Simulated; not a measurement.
Computed with DFT PBE, scalar-relativistic, plane waves, PAW. Settings: cutoff 420 eV, Γ-centred meshes spaced at most about 0.3 Å⁻¹, and about 0.25 Å⁻¹ or finer for metals (2π included), Gaussian smearing. No spin polarisation.

All energies are static (0 K, no zero-point motion).

Question: Which of these relaxed structures of Al2P3 is the lowest in energy?
A.

```
CELL_PARAMETERS angstrom
3.40250 0.00000 0.00000
1.56516 6.15686 0.00000
0.41099 0.02630 8.57035
ATOMIC_POSITIONS crystal
Al 0.32415 0.68858 0.79324
Al 0.75502 0.21829 0.70758
Al 0.70982 0.29166 0.09749
Al 0.37140 0.84276 0.42061
P 0.61576 0.41754 0.46758
P 0.96937 0.88221 0.03063
P 0.82589 0.85947 0.61838
P 0.18817 0.34574 0.88024
P 0.21237 0.24114 0.33010
P 0.52806 0.71261 0.15416
```

B.

```
CELL_PARAMETERS angstrom
3.21923 0.00000 0.00000
0.00000 5.57042 2.52849
0.00000 -5.57042 2.52849
ATOMIC_POSITIONS crystal
Al 0.50000 0.11724 0.83893
Al 0.50000 0.83893 0.11724
P 0.50000 0.64782 0.35488
P 0.50000 0.35488 0.64782
P 0.00000 0.17464 0.17464
```

C.

```
CELL_PARAMETERS angstrom
1.77643 1.02562 7.49883
-1.77643 1.02562 7.49883
0.00000 -2.05125 7.49883
ATOMIC_POSITIONS crystal
Al 0.39677 0.39677 0.39677
Al 0.60323 0.60323 0.60323
P 0.00000 0.00000 0.00000
P 0.19638 0.19638 0.19638
P 0.80362 0.80362 0.80362
```

Answer: A. The next of these, C, lies 56 meV/atom higher. Forms: A P1; C tetradymite type, R-3m; B Amm2. Counting P atoms around Al (those within 1.25 times the shortest such distance or 1.15 times the sum of covalent radii, 1.27 where that leaves under three; a slash parts the counts of unlike sites): A has Al 4/5/6; C has Al 6; B has Al 5. A holds P–P chains (shortest 2.25 Å); C holds P–P nets (shortest 2.45 Å) (bonds between like non-metal atoms; other contacts aren't counted). Origin: A, invented, then shaken at random and relaxed again; B and C, invented. The lowest form computed isn't among them: it has space group C2/m (No. 12), 16.8 Å³/atom and lies 20 meV/atom below the best shown.

In R-3m, Amm2 an odd number of electrons in the primitive cell allows no gap without spin; a larger cell or a magnetic state could open one. Cells relaxed within their symmetry can be saddle points. Some types were kept out of the candidates beforehand, so the set may lack a known form.
